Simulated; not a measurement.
All numbers below come from DFT PBE, scalar-relativistic, plane waves, PAW. Settings: cutoff 420 eV, Γ-centred meshes spaced at most about 0.3 Å⁻¹ (2π included), Gaussian smearing. No spin polarisation.

These are static total energies at zero pressure.

Problem. Order these relaxed structures of Be₂CdSe₃ by energy, lowest first, with the energy over the lowest of them.
A.

```cif
data_structure
_symmetry_space_group_name_H-M 'I-4m2'
_symmetry_Int_Tables_number 119
_cell_length_a 3.8311
_cell_length_b 3.8311
_cell_length_c 17.1100
_cell_angle_alpha 90.000
_cell_angle_beta 90.000
_cell_angle_gamma 90.000
_cell_volume 251.13
loop_
_atom_site_label
_atom_site_type_symbol
_atom_site_symmetry_multiplicity
_atom_site_Wyckoff_symbol
_atom_site_fract_x
_atom_site_fract_y
_atom_site_fract_z
_atom_site_occupancy
Be1 Be 4 e 0.00000 0.00000 0.32333 1
Cd1 Cd 2 a 0.00000 0.00000 0.00000 1
Se1 Se 2 d 0.50000 0.00000 0.25000 1
Se2 Se 4 f 0.00000 0.50000 0.10576 1
```

B.

```cif
data_structure
_symmetry_space_group_name_H-M 'P3m1'
_symmetry_Int_Tables_number 156
_cell_length_a 3.8637
_cell_length_b 3.8637
_cell_length_c 9.7701
_cell_angle_alpha 90.000
_cell_angle_beta 90.000
_cell_angle_gamma 120.000
_cell_volume 126.31
loop_
_atom_site_label
_atom_site_type_symbol
_atom_site_symmetry_multiplicity
_atom_site_Wyckoff_symbol
_atom_site_fract_x
_atom_site_fract_y
_atom_site_fract_z
_atom_site_occupancy
Be1 Be 1 b 0.33333 0.66667 0.35150 1
Be2 Be 1 c 0.66667 0.33333 0.65091 1
Cd1 Cd 1 a 0.00000 0.00000 0.01111 1
Se1 Se 1 c 0.66667 0.33333 0.87664 1
Se2 Se 1 a 0.00000 0.00000 0.28041 1
Se3 Se 1 b 0.33333 0.66667 0.57942 1
```

Solution. A (0 meV/atom), B (45 meV/atom). Forms: A I-4m2; B P3m1. Counting Se atoms around Be and Cd (those within 1.25 times the shortest such distance or 1.15 times the sum of covalent radii, 1.27 where that leaves under three): A has Be 4, Cd 4; B has Be 4, Cd 4. Both come from invented guesses. The lowest form computed isn't among them: it has Be and Cd ordered on wurtzite sites, space group Cmc2_1 (No. 36), 20.7 Å³/atom and lies 40 meV/atom below the best shown.

Cells relaxed within their symmetry can be saddle points. Some candidate types were left out of the draw beforehand, so a known form may be missing.
